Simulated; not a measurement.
**Settings compared: CuF2**

Run with:

```bash
dft run input.yaml --threads 1 --pin off --max-ram 2560MiB --backend cpu --events-out ev --progress --plain --runs-dir out
```

The input file (plane waves):

```yaml
crystal:
  lattice:
    - [4.78566552, 0.0, 0.0]
    - [0.0, 4.78566552, 0.0]
    - [0.0, 0.0, 3.14586525]
  atoms:
    - { symbol: Cu, position: [0.0, 0.0, 0.0], spin: 0.8 }
    - { symbol: Cu, position: [0.5, 0.5, 0.5], spin: 0.8 }
    - { symbol: F, position: [0.304, 0.304, 0.0] }
    - { symbol: F, position: [0.696, 0.696, 0.0] }
    - { symbol: F, position: [0.804, 0.196, 0.5] }
    - { symbol: F, position: [0.196, 0.804, 0.5] }
kpoints:
  mp_grid: { grid: [4, 4, 6], shift: [0, 0, 0] }
magnetization:
  spin_polarized: true
scf:
  occupations: { method: gaussian, width: 0.0766 }
hamiltonian:
  pseudopotentials: { kind: paw }
  xc: r2scan
basis:
  ecutwfc: 500
output:
  forces: true
  stress: true
  eigenvalues: true
```

Origin of the cell: a known structure type with other elements, at an estimated volume, so it need not be a known compound.

Output of this run (shortened):

```
SCF iter   1: F=—  HF=-16507.326389 eV  Δρ=1.94e-1  dr2=3.97e1  dr2_τ=7.96e-2  dr2_m=2.36e0  M=0.898 μB ∫|m|=0.916 μB  defer=7
SCF iter   2: F=—  HF=-16499.536483 eV  Δρ=4.15e-2  dr2=2.19e0  dr2_τ=8.72e-2  dr2_m=1.35e-1  M=1.553 μB ∫|m|=1.567 μB  defer=112  κ⁻¹=1.0e0(r=1)
SCF iter   3: F=—  HF=-16499.398037 eV  Δρ=2.42e-2  dr2=4.92e-1  dr2_τ=1.13e-2  dr2_m=2.13e-1  M=1.919 μB ∫|m|=1.945 μB  defer=114  κ⁻¹=6.8e-3(r=2)
SCF iter   4: F=—  HF=-16499.620111 eV  Δρ=1.56e-2  dr2=2.15e-1  dr2_τ=3.07e-3  dr2_m=4.61e-2  M=2.000 μB ∫|m|=2.064 μB  defer=117  κ⁻¹=4.4e-3(r=3)
SCF iter   5: F=—  HF=-16500.076105 eV  Δρ=8.39e-3  dr2=7.73e-2  dr2_τ=8.41e-4  dr2_m=5.91e-4  M=2.000 μB ∫|m|=2.107 μB  defer=117  κ⁻¹=5.4e-4(r=4)
[… 9 lines left out …]
SCF iter  15: F=—  HF=-16500.420156 eV  Δρ=3.87e-5  dr2=1.31e-6  dr2_τ=2.53e-8  dr2_m=2.95e-8  M=2.000 μB ∫|m|=2.114 μB  defer=114  κ⁻¹=1.8e-6(r=8)
SCF iter  16: F=—  HF=-16500.420159 eV  Δρ=2.30e-5  dr2=4.11e-7  dr2_τ=4.64e-9  dr2_m=1.12e-8  M=2.000 μB ∫|m|=2.114 μB  defer=114  κ⁻¹=1.6e-5(r=8)
SCF iter  17: F=—  HF=-16500.420160 eV  Δρ=1.46e-5  dr2=2.06e-7  dr2_τ=2.73e-9  dr2_m=3.16e-9  M=2.000 μB ∫|m|=2.114 μB  defer=114  κ⁻¹=1.4e-5(r=8)
SCF iter  18: F=—  HF=-16500.420160 eV  Δρ=1.10e-5  dr2=8.70e-8  dr2_τ=1.87e-9  dr2_m=9.90e-10  M=2.000 μB ∫|m|=2.115 μB  κ⁻¹=9.5e-6(r=8)
SCF iter  19: F=-16500.420160 eV  HF=-16500.420160 eV  Δρ=5.19e-6  dr2=2.19e-8  dr2_τ=5.49e-10  dr2_m=6.28e-10  M=2.000 μB ∫|m|=2.115 μB
SCF 1 converged in 19 iterations: F = -16500.420160 eV  dr2 = 2.19e-8
this state was not tested for a lower state beside it, because the mixer in use, unlike msr1, does not test its closes by its own steps (another_mixer; see scf.mixing.algorithm and scf.lower_state_search)
SCF converged after 19 iterations
Magnetization: 2.0000 μB (34.0000 up, 32.0000 down)
Absolute magnetization: 2.1092 μB (∫|ρ↑−ρ↓|, with the PAW one-centre terms)
Spin contamination: 0.0033 ħ² per cell (⟨S²⟩ above its minimum at these occupations)
Per-site moments (μB) at R_I (Å): [(0.771375, 0.848701), (0.771375, 0.848701), (0.121439, 0.848701), (0.121439, 0.848701), (0.121439, 0.848701), (0.121439, 0.848701)]
Free energy (F): -16500.420160 eV
Harris-Foulkes:  -16500.420160 eV  (|F-HF|=7.57e-8)
Internal energy: -16500.413146 eV  (E = F + TS)
E sigma→0 (E₀):  -16500.416653 eV
Entropy (-TS):   -0.007014 eV (-1.169 meV/atom)
Fermi energy:    5.628651 eV
--- Per-component energies (eV) ---
  E_band       = -1308.555978
  E_kinetic    = 1414.137030
  E_local      = -12859.991272  (includes V_loc(G=0)·N_el)
  E_nonlocal   = 1087.553087
  E_hartree    = 5478.457245
  E_xc         = -477.505210
  E_vxc        = -701.816404  (∫ρ·V_xc dr)
  E_paw        = -4166.827113  (= ΣΔE_a)
  E_vpaw       = -1255.391260  (= ΣTr[D̂ρ^β])
  E_aug_tail   = 0.004127  (compensation charges beyond the density's cutoff)
  E_vtau       = 50.025372  (kinetic-family band-sum trace: ∫τ·v_τ [+ j·A + Jᵃ·Aᵃ] dr)
  E_ewald      = -6975.513258
  E_core_change = -0.727782  (= ΣΔE_core)
[… 5 lines left out …]
  atom   2  Cu    -0.000000     0.000000    -0.000000
  atom   3  F      0.189171     0.189171     0.000000
  atom   4  F     -0.189171    -0.189171    -0.000000
  atom   5  F      0.189171    -0.189171     0.000000
  atom   6  F     -0.189171     0.189171    -0.000000
  max |Σ_I F_I| component: 1.67e-16 eV/Å
--- Stress (GPa, compression-positive) ---
       -6.557071       0.000000      -0.000000
        0.000000      -6.557071       0.000000
       -0.000000       0.000000      -9.474054
  P = ⅓ Tr σ = -7.5294 GPa (-75.294 kbar)
```

The same input was run again with these changes:

1. `basis.xc_grid` default → 2
2. `scf.eigensolver.kind` default → davidson; `scf.n_extra_bands` default → 2
3. `hamiltonian.xc` r2scan → pbe; `scf.occupations.width` 0.0766 → 0.3
4. `scf.mixing` default → { algorithm: anderson, beta: 1.5, ndim: 1, preconditioner: none }; `scf.max_iter` default → 100

| run | end | SCF iterations | P (GPa) | max force component (eV/Å) | moment (μB) | ΔE(σ→0) (meV/atom) |
| --- | --- | --- | --- | --- | --- | --- |
| base | converged | 19 | -7.53 | 0.189 | 2.00 | 0 |
| 1 | converged | 19 | -7.53 | 0.189 | 2.00 | 0.02 |
| 2 | converged | 20 | -7.53 | 0.189 | 2.00 | 0.00 |
| 3 | converged | 15 | -1.62 | 0.042 | 1.99 | – |
| 4 | input refused | 0 | – | – | – | – |

Energies are compared only where functional, datasets, charge and starting cell are the same.

Not properties of the system: run 3 (too coarse or loose: `scf.occupations.width` = 0.3).

Caveats of the base run: one start, so the magnetic state may not be the lowest; the k mesh is coarse if the cell is a metal.

Run 3: wide smearing.

The base run ran for 20 s of wall time on 1 CPU thread(s) of a shared host, from the program's own first density.
